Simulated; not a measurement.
Runs of the program on FeO2. The cell holds a sheet with vacuum, 3 atoms: a = 3.584 Å, b = 3.584 Å, c = 23.800 Å, α = 90.00°, β = 90.00°, γ = 90.00°. The cell was built by a generator and needn't be a form met in nature.

```tsv
task	level	cutoff (eV)	basis error allowed	gap on the mesh (eV)	moment (μB)	work function (eV)
single point	PBE	516	0.001 eV/atom	none	4.15	-
work function	PBEsol	478	0.002 eV/atom	none	4.15	5.43
work function	LDA	477	0.002 eV/atom	none	(a)	6.27
projected density of states	PBE	478	0.002 eV/atom	-	4.15	5.33
work function	PBE	478	0.002 eV/atom	none	4.15	5.33
```

Alike in all rows: potentials or basis all-electron LAPW, scalar-relativistic; spin collinear, ferromagnetic start; cell as given; k mesh 8 × 8 × 1; smearing fermi-dirac 0.05 eV.

Task: Fill in the values left out.

Result: (a) 1.16.

Caveats: semilocal functionals often make such compounds metallic where correlation or magnetic order opens a gap, which also shifts bond lengths; only a ferromagnetic start was run, and an antiferromagnetic order may lie lower in energy.

A gap of «none» marks a metal or a gap under the smearing width.

Cost: 5 timed runs behind this took 27 s to 1.8 min of wall time each (median 53 s), on 4 threads of Intel Xeon 6975P-C (Granite Rapids). For example: PBE single point, 32 s. The hosts were shared, so the times are rough. The program was a development build.
